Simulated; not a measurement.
The elements of this relaxed trial crystal are hidden behind letters.

```
lattice vectors (Å)
   4.2728    0.0000    0.0000
  -2.1364    3.7004    0.0000
   0.0000    0.0000   10.4922
fractional positions
X 0.3333 0.6667 0.0053
X 0.6667 0.3333 0.6603
Z 0.0000 0.0000 0.3327
Q 0.3333 0.6667 0.7512
Q 0.6667 0.3333 0.4049
Q 0.0000 0.0000 0.0956
```

These are results of an electronic-structure code, DFT PBE, scalar-relativistic, plane waves, PAW, not measurements. The final run on the 6-atom cell used 420 eV, a Γ-centred 12×12×4 mesh, 0.10 eV smearing and no spin polarisation.

- Space group: P3m1 (No. 156)
- Conventional cell: a = 4.273 Å, c = 10.492 Å
- Volume per atom: 27.65 Å³
- Density: 5.25 g/cm³
- Formation energy: −0.26 eV/atom
- Gap on the 12×12×4 mesh of the 6-atom cell: 0 eV (the bands meet within 0.015 eV)

Energies are uncorrected and count from the elements' standard states at the same level.

**Question.** X is a p-block element of period 5, Z is a p-block element of period 4 and Q is a p-block element of period 4. Which elements are they?

**Answer.** X = In, Z = Ga, Q = As, so the formula is In2GaAs3. Density times volume gives a mean mass of 5.25 × 27.65/1.6605 = 87.4 u per atom, and this set has 87.4 u. In on its first site is surrounded by 4 As at 2.64–2.67 Å; Ga has 4 As at 2.49–2.58 Å; As on its first site is surrounded by 4 In at 2.64–2.67 Å; 3 more sites not described. Other sets within the hints have nearly the same mass, so mass alone doesn't settle it; this one was computed.

The zero gap may come from the functional, which often closes small gaps. Symmetry constrained the relaxation, so the result can be a saddle point.

Wall time of the runs with 6 atoms in the input, where recorded: PBE single point, 3.3 s; PBE cell relaxation, 41 s. They ran on 4 threads of Arm Neoverse V1. Launch command: `dft run input.yaml --threads 4 --pin off --max-ram 8192MiB --backend cpu --events-out ev --progress --plain --runs-dir out`. The times give a sense of scale, and aren't a controlled comparison. The hosts were shared, and the program was a development build.
